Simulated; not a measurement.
TlZn2S3, a known structure type with other elements, at an estimated volume

```yaml
crystal:
  lattice:
    - [5.86508, 3.54150, 0.02217]
    - [5.87513, -3.55824, -0.01224]
    - [-0.00534, -0.03083, -6.34931]
  atoms:
    - { symbol: Zn, position: [0.99617, 0.31567, 0.04047] }
    - { symbol: Zn, position: [0.00324, 0.69322, 0.52522] }
    - { symbol: Zn, position: [0.68911, 0.00361, 0.02299] }
    - { symbol: Zn, position: [0.29022, 0.00116, 0.52350] }
    - { symbol: S, position: [0.32070, 0.65841, 0.70747] }
    - { symbol: S, position: [0.68618, 0.29904, 0.17661] }
    - { symbol: S, position: [0.95820, 0.32789, 0.58764] }
    - { symbol: S, position: [0.06663, 0.65922, 0.10163] }
    - { symbol: S, position: [0.65039, 0.05094, 0.57696] }
    - { symbol: S, position: [0.35051, 0.95327, 0.12091] }
    - { symbol: Tl, position: [0.40552, 0.60328, 0.05757] }
    - { symbol: Tl, position: [0.60673, 0.40289, 0.54694] }
```

Method: r2SCAN, no spin polarisation; PAW, plane waves to 500 eV, 3×3×3 (shifted by 0, 0, 0.5 steps) mesh, fermi-dirac occupations (width 0.0905 eV), atoms fixed.

Q: Describe some of the short contacts.

A: Zn–S at 2.25 Å: least valence density 0.56 e/Å³ and ELF 0.35 there. S–Tl at 2.19 Å is left out, since its least density falls inside a PAW sphere. These are pseudo-fields; inside the PAW spheres they differ from the all-electron ones.

Q: Metal or insulator?

A: It is a metal, with about 6.7 states/eV a cell as the mean within 0.25 eV of the Fermi level, mostly Zn s (36 %) and S p (25 %).

Q: Which atom feels the largest force, and which way?

A: The largest is on S8: 7.59 eV/Å, components (-5.89, -4.31, -2.07). It makes 171° with the line to a nearest neighbour, Tl11 at 2.19 Å, pointing away from it.

Q: What does the stress say?

A: The pressure is 14.7 GPa (compression positive), so with the atoms held at these fractions the cell would first expand; the forces are large, so a full relaxation may end otherwise. The principal stresses 10.9, 13.5, 19.8 GPa differ, so its shape would change too.

Q: Which element gives electrons and which takes them?

A: Bader charges in e: Tl +0.85 to +0.88, Zn +0.78 to +0.85, S -0.91 to -0.72. In the mean Tl gives up most and S takes most.

Origin: a known structure type with other elements, at an estimated volume, so it need not be a known compound. Caveats: many states at the Fermi level without spin polarisation, so a magnetic state may lie lower; the k mesh is coarse if the cell is a metal; atoms or cell far from equilibrium.

Cost: the run behind this (12 atoms in its input) took 3.4 min (wall time) on one thread (processor not recorded). Command: `dft run input.yaml --threads 1 --pin off --max-ram 2560MiB --backend cpu --events-out ev --progress --plain --runs-dir out`. The program was a development build.
